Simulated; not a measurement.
# LiGe: a trial structure relaxed

Where does LiGe go from the start given, structure reported for this formula (I4_1/a, No. 88)?

Program: an electronic-structure code. Level of theory: DFT PBE, scalar-relativistic, plane waves, PAW. These are calculated values, not measurements.

### Step 1. Starting point

The structure is tetragonal, space group I4_1/a (No. 88). Conventional cell: a = 9.764 Å, b = 9.764 Å, c = 5.784 Å, α = 90.00°, β = 90.00°, γ = 90.00°. Around Li (site symmetry 1) lie 7 Ge at 2.64 to 3.16 Å and 6 Li at 2.89 to 3.25 Å. Ge (site symmetry 1) has 3 Ge at 2.55 to 2.64 Å and 4 Li at 2.64 to 2.81 Å as nearest neighbours.

Coordinates:

```
CELL_PARAMETERS angstrom
-4.88200 4.88200 2.89200
4.88200 -4.88200 2.89200
4.88200 4.88200 -2.89200
ATOMIC_POSITIONS crystal
Li 0.91800 0.62500 0.44500
Li 0.22300 0.16800 0.79300
Li 0.18000 0.47300 0.55500
Li 0.37500 0.43000 0.20700
Li 0.83200 0.62500 0.05500
Li 0.52700 0.08200 0.70700
Li 0.57000 0.77700 0.94500
Li 0.37500 0.82000 0.29300
Ge 0.31940 0.12500 0.40920
Ge 0.66020 0.56940 0.69440
Ge 0.71580 0.91020 0.59080
Ge 0.87500 0.96580 0.30560
Ge 0.43060 0.12500 0.09080
Ge 0.08980 0.68060 0.80560
Ge 0.03420 0.33980 0.90920
Ge 0.87500 0.28420 0.19440
```

(A quick probe on a coarse mesh, which set the mesh and smearing, is not shown.)

### Step 3. Full relaxation

The input, input.yaml:

```yaml
crystal:
  lattice:
    - [-4.882, 4.882, 2.892]
    - [4.882, -4.882, 2.892]
    - [4.882, 4.882, -2.892]
  atoms:
    - { symbol: Li, position: [0.918, 0.625, 0.445] }
    - { symbol: Li, position: [0.223, 0.168, 0.793] }
    - { symbol: Li, position: [0.18, 0.473, 0.555] }
    - { symbol: Li, position: [0.375, 0.43, 0.207] }
    - { symbol: Li, position: [0.832, 0.625, 0.055] }
    - { symbol: Li, position: [0.527, 0.082, 0.707] }
    - { symbol: Li, position: [0.57, 0.777, 0.945] }
    - { symbol: Li, position: [0.375, 0.82, 0.293] }
    - { symbol: Ge, position: [0.3194, 0.125, 0.4092] }
    - { symbol: Ge, position: [0.6602, 0.5694, 0.6944] }
    - { symbol: Ge, position: [0.7158, 0.9102, 0.5908] }
    - { symbol: Ge, position: [0.875, 0.9658, 0.3056] }
    - { symbol: Ge, position: [0.4306, 0.125, 0.0908] }
    - { symbol: Ge, position: [0.0898, 0.6806, 0.8056] }
    - { symbol: Ge, position: [0.0342, 0.3398, 0.9092] }
    - { symbol: Ge, position: [0.875, 0.2842, 0.1944] }
basis:
  ecutwfc: 420
kpoints:
  mp_grid: { grid: [8, 8, 8] }
hamiltonian:
  xc: pbe
scf:
  occupations: { method: gaussian, width: 0.1 }
output:
  forces: true
  stress: true
  eigenvalues: true
relax:
  adjacent_minimum: "off"
  f_tol: 0.01
  max_steps: 80
  cell: { stress_tol: 0.05 }
```

Started as:

```sh
$ dft run input.yaml --threads 1 --pin off --max-ram 2560MiB --backend cpu --events-out ev --progress --plain --runs-dir out
```

Q: Predict the outcome of this session.

The runs gave:

Formation energies count from the elements, computed with the same settings in runs not shown here.

```
                          quantity                                                                      value
               cell (conventional)  a = 9.865 Å, b = 9.865 Å, c = 5.752 Å, α = 90.00°, β = 90.00°, γ = 90.00°
                       space group                                                            I4_1/a (No. 88)
                            volume                                                              17.49 Å³/atom
                   gap on the mesh                                                               none (metal)
formation energy from the elements                                                             -0.289 eV/atom
```

**Reading.** The space group stayed I4_1/a, and from the first guess the volume went from 17.23 to 17.49 Å³/atom. With -0.29 eV/atom it lies under the elements, which doesn't yet make it stable against other compounds of them.

Wall times with 16 atoms in the input: PBE single point, 11 s; PBE cell relaxation, 8 min. They ran on one thread of Intel Xeon 6975P-C (Granite Rapids). This isn't a like-for-like benchmark. The hosts were shared, and the program was a development build.
